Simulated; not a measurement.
## Structure relaxation of FeN₂

These are results of DFT PBE, scalar-relativistic, plane waves, PAW, not measurements. Cutoff 420 eV, Γ-centred k mesh, Gaussian smearing, collinear spin, first started from parallel moments.

The start puts FeN₂ on the MoSi2 (C11b) structure type (I4/mmm, No. 139), with Fe in place of Mo, N in place of Si, at a guessed volume.

```
Fe N
1.0
    -1.32259    1.32259    3.24449
     1.32259   -1.32259    3.24449
     1.32259    1.32259   -3.24449
Fe N
1 2
Cartesian
  0.0000 0.0000 0.0000
  0.0000 0.0000 4.3152
  0.0000 0.0000 2.1738
```

Cell and atoms relax at zero pressure; the relaxation can't lower the symmetry of the start. After a coarse first stage the cell is made exact in the group found at 0.06 Å.

Formation energies are uncorrected and refer to the elements' standard structures at the same level (N₂ as a molecule).

(1) Which crystal results?

(2) What are its volume, energy, gap and moment?

Results:

(1) It keeps I4/mmm (No. 139), but not the shape of the type it started on. Conventional cell: a = 2.886 Å, c = 9.590 Å. Fe has 8 N at 2.14 Å; N has 1 N at 1.30 Å.

```cif
data_structure
_symmetry_space_group_name_H-M 'I4/mmm'
_symmetry_Int_Tables_number 139
_cell_length_a 2.8864
_cell_length_b 2.8864
_cell_length_c 9.5902
_cell_angle_alpha 90.000
_cell_angle_beta 90.000
_cell_angle_gamma 90.000
_cell_volume 79.90
loop_
_atom_site_label
_atom_site_type_symbol
_atom_site_symmetry_multiplicity
_atom_site_Wyckoff_symbol
_atom_site_fract_x
_atom_site_fract_y
_atom_site_fract_z
_atom_site_occupancy
Fe1 Fe 2 a 0.00000 0.00000 0.00000 1
N1 N 4 e 0.50000 0.50000 0.06800 1
```

(2) The volume per atom is 13.3 Å³. The density is 3.5 g/cm³, the energy over the elements is 0.86 eV/atom and the gap on the 22×22×22 mesh is 0 eV (a metal). The net moment per atom is 0.96 μB and the largest site moment is 2.69 μB.

The final run used a 22×22×22 mesh on its 3-atom cell and 0.10 eV smearing. For metals, differences of a few meV/atom aren't resolved. Weakly bound directions are ill-defined at this level, which has no dispersion term. A structure relaxed within its symmetry needn't be a true minimum. The steps took about 27 core-minutes in all.